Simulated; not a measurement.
Crystal: SnS.

```
Sn S
1.0
     3.66318    0.00000    0.00000
     0.00000    3.66318    0.00000
     0.00000    0.00000    3.66318
Sn S
1 1
Cartesian
  0.0000 0.0000 0.0000
  1.8316 1.8316 1.8316
```

The cell was built by a generator and needn't be a form met in nature.

| Property | Result |
| --- | --- |
| Program | unnamed code |
| Task | relaxation of cell and atoms |
| Functional | HSE06 |
| Potentials or basis | built-in PAW |
| Cutoff | 420 eV (not typed: the program's choice for these potentials) |
| k mesh | 4 × 4 × 4 |
| Occupations | fermi-dirac, width 0.05 eV |
| Spin | no spin polarisation |

At the start: volume 24.58 Å³/atom.

Where does the relaxation end?

It ends after 5 steps and the volume is 21.96 Å³/atom (-10.7 %); space group Pm-3m (No. 221, to 0.05 Å).

Step by step:
| step | energy change (eV) | largest force (eV/Å) | volume (Å³) |
| --- | --- | --- | --- |
| 1 | 0.0000 | 0.0000 | 49.16 |
| 2 | -0.1040 | 0.0000 | 42.59 |
| 3 | -0.1122 | 0.0000 | 44.17 |
| 4 | -0.1127 | 0.0000 | 43.91 |
| 5 | -0.1116 | 0.0000 | 43.91 |

Final structure:
```cif
data_structure
_symmetry_space_group_name_H-M 'P 1'
_symmetry_Int_Tables_number 1
_cell_length_a 3.5280
_cell_length_b 3.5280
_cell_length_c 3.5280
_cell_angle_alpha 90.000
_cell_angle_beta 90.000
_cell_angle_gamma 90.000
_cell_volume 43.91
loop_
_atom_site_label
_atom_site_type_symbol
_atom_site_fract_x
_atom_site_fract_y
_atom_site_fract_z
_atom_site_occupancy
Sn1 Sn 0.00000 0.00000 0.00000 1
S1 S 0.50000 0.50000 0.50000 1
```

Caveat: the k mesh is coarse (spacing up to 0.43 Å⁻¹), so the values aren't converged, least of all with exact exchange; the plane-wave basis is chosen anew once the cell has moved, so the energies of steps on either side of that aren't comparable; the PAW data sets come from PBE, with cores solved anew for the run's functional, which leaves a small shift of forces and pressure.

A run of the HSE06 cell relaxation behind this (2 atoms in its input) took 26 s on 2 threads of AMD EPYC 9R45 (Zen 5), with a peak memory of 0.8 GiB. Command: `dft run input.yaml --threads 2 --pin off --max-ram 5632MiB --backend cpu --events-out ev --progress --plain --runs-dir out`. The host was shared with other jobs. The program was a development build.
